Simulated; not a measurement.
Input and command of a calculation (plane waves; scalar-relativistic PAW potentials unless the input names others):

```yaml
crystal:
  lattice:
    - [1.8476548329, 1.0667440151, 5.1608426914]
    - [-1.8476548329, 1.0667440151, 5.1608426914]
    - [0.0, -2.1334880303, 5.1608426914]
  atoms:
    - { symbol: Na, position: [0.0, 0.0, 0.0] }
    - { symbol: Be, position: [0.5, 0.5, 0.5] }
    - { symbol: Be, position: [0.1741316573, 0.1741316573, 0.1741316573] }
    - { symbol: Be, position: [0.8258683427, 0.8258683427, 0.8258683427] }
basis:
  ecutwfc: 420
kpoints:
  mp_grid: { grid: [12, 12, 12] }
hamiltonian:
  xc: pbe
scf:
  occupations: { method: gaussian, width: 0.1 }
  max_iter: 75
output:
  forces: true
  eigenvalues: true
  stress: true
magnetization:
  spin_polarized: many
```

```bash
dft run input.yaml --threads 1 --pin off --max-ram 2560MiB --backend cpu --events-out ev --progress --plain --runs-dir out
```

Will this input run?

The program refuses it, because of a value of the wrong type (magnetization.spin_polarized: not typed → "many"). Without that key it is accepted.

Abridged log:
```
Error: YAML parse error: error: line 25 column 19: invalid boolean (strict mode expects true/false)
  --> <input>:25:19
   |
23 |   stress: true
24 | magnetization:
25 |   spin_polarized: many
   |                   ^ invalid boolean (strict mode expects true/false)
```